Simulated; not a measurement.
**AuCu3-type YSn₃**

The computed numbers are results of PBE, scalar-relativistic (no spin polarisation) in a plane-wave PAW code at 420 eV, Γ-centred 8×8×8 mesh, 0.05 eV Gaussian smearing; PAW files: the program's generated set soft_2.

```cif
data_structure
_symmetry_space_group_name_H-M 'Pm-3m'
_symmetry_Int_Tables_number 221
_cell_length_a 4.7253
_cell_length_b 4.7253
_cell_length_c 4.7253
_cell_angle_alpha 90.000
_cell_angle_beta 90.000
_cell_angle_gamma 90.000
_cell_volume 105.51
loop_
_atom_site_label
_atom_site_type_symbol
_atom_site_symmetry_multiplicity
_atom_site_Wyckoff_symbol
_atom_site_fract_x
_atom_site_fract_y
_atom_site_fract_z
_atom_site_occupancy
Y1 Y 1 a 0.00000 0.00000 0.00000 1
Sn1 Sn 3 c 0.00000 0.50000 0.50000 1
```

The compound is reported in the structure type of the start.

The cell above was scaled in volume, its shape and atoms being fixed by the lattice's symmetry. Energies are counted from the cell above.

The cell is relaxed to zero pressure at this level.

```
V (Å³/atom)  ΔE (meV/atom)  P (GPa)
      24.93           15.8      3.6
      25.32            8.2      2.5
      25.85            2.0      1.2
      26.38            0.0      0.0
      26.91              ?        ?
      27.43            7.1     -2.1
      28.22           20.6     -3.3
      29.02           39.8     -4.4
```

Question: Fill in the withheld row.

Answer: ΔE (meV/atom): 1.9, P (GPa): -1.1.

Question: What do the points give for the equilibrium volume, the bulk modulus and its pressure derivative (third-order Birch–Murnaghan)?

Answer: V0 = 26.38 Å³/atom, B0 = 57 GPa, B0′ = 4.4.

B0·V0 = 57.4 GPa × 26.38 Å³ = 9.45 eV/atom sets the scale: near the minimum ΔE ≈ ½ B0 V0 x², with x = V/V0 − 1, and a pressure of 0.6 GPa squeezes the volume by about 1 %. At the ends of the curve: x = −5.5 % predicts 14.3 meV/atom and the run gives 15.8; x = +10.0 % predicts 47.3 meV/atom and the run gives 39.8. Compression costs more and expansion less than the parabola says, since the crystal stiffens as it shrinks; B0′ measures that. The run is a metal.

Cost: 8 of the runs behind this (PBE single point; inputs of 4 atoms) needed 3.2 to 27 s of wall time each (median 3.6 s), on 2 threads of Arm Neoverse V1. Launch command: `dft run input.yaml --threads 2 --pin off --max-ram 2662MiB --backend cpu --events-out ev --progress --plain --runs-dir out`. The hosts were shared, so the times are rough. The program was a development build.
